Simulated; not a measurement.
Method: DFT PBE, scalar-relativistic, plane waves, PAW. All cells share a 420 eV cutoff and Γ-centred k meshes spaced about 0.3 Å⁻¹ or finer (0.25 for metals, 2π included). No spin polarisation in the final relaxations.

All energies are static (0 K, no zero-point motion). All come from trial cells, and lower structures may exist.

Task: Order these relaxed structures of Si3As2 by energy, lowest first, with the energy over the lowest of them.
A.

```
Si As
1.0
     1.82047    1.05105    7.95758
    -1.82047    1.05105    7.95758
     0.00000   -2.10210    7.95758
Si As
3 2
Direct
  0.39899 0.39899 0.39899
  0.60101 0.60101 0.60101
  0.00000 0.00000 0.00000
  0.78664 0.78664 0.78664
  0.21336 0.21336 0.21336
```

B.

```
Si As
1.0
     3.74212    0.00000    0.00000
    -1.87106    3.24077    0.00000
     0.00000    0.00000   20.40304
Si As
6 4
Direct
  0.33333 0.66667 0.52057
  0.66667 0.33333 0.47943
  0.66667 0.33333 0.36419
  0.33333 0.66667 0.63581
  0.00000 0.00000 0.05728
  0.00000 0.00000 0.94272
  0.00000 0.00000 0.68887
  0.00000 0.00000 0.31113
  0.33333 0.66667 0.11009
  0.66667 0.33333 0.88991
```

C.

```
Si As
1.0
     3.76374    0.00000    0.00000
    -1.88187    3.25949    0.00000
     0.00000    0.00000   19.59628
Si As
6 4
Direct
  0.00000 0.00000 0.06037
  0.33333 0.66667 0.10273
  0.33333 0.66667 0.22274
  0.00000 0.00000 0.93963
  0.66667 0.33333 0.89727
  0.66667 0.33333 0.77726
  0.33333 0.66667 0.72228
  0.66667 0.33333 0.27772
  0.33333 0.66667 0.46557
  0.66667 0.33333 0.53443
```

Result: B (0 meV/atom), C (38 meV/atom), A (266 meV/atom). Forms: B P-3m1; C P-3m1; A R-3m. Counting As atoms around Si (those within 1.25 times the shortest such distance or 1.15 times the sum of covalent radii, 1.27 where that leaves under three; a plus sign parts nearer from farther groups; the shortest distance is added where it exceeds 1.18 times the sum of covalent radii; a slash parts the counts of unlike sites): B has Si 3/3+3 from 4.1 Å; C has Si 3/3 from 4.1 Å/3 from 4.8 Å; A has Si 3/6 from 3.6 Å. B holds Si–Si nets (shortest 2.32 Å); C holds Si–Si nets (shortest 2.33 Å) and As–As nets (shortest 2.56 Å) (bonds between like non-metal atoms; other contacts aren't counted).

No dispersion correction is applied, so the spacing and binding between layers, chains or molecules are poorly described (P-3m1 at 24.7 Å³/atom, P-3m1 at 24.0 Å³/atom, R-3m), and this can change margins and order among such cells. Cells relaxed within their symmetry can be saddle points. Some types were kept out of the candidates beforehand, so the set may lack a known form.

Run times: 6 of the runs behind this (PBE cell relaxation; inputs of 5 to 10 atoms) took 29 s to 4.5 min of wall time each (median 65 s), on one thread of Intel Xeon Platinum 8259CL (Skylake/Cascade Lake). Launch command: `dft run input.yaml --threads 1 --pin off --max-ram 2560MiB --backend cpu --events-out ev --progress --plain --runs-dir out`. The hosts were shared, so the times are rough. The program was a development build.
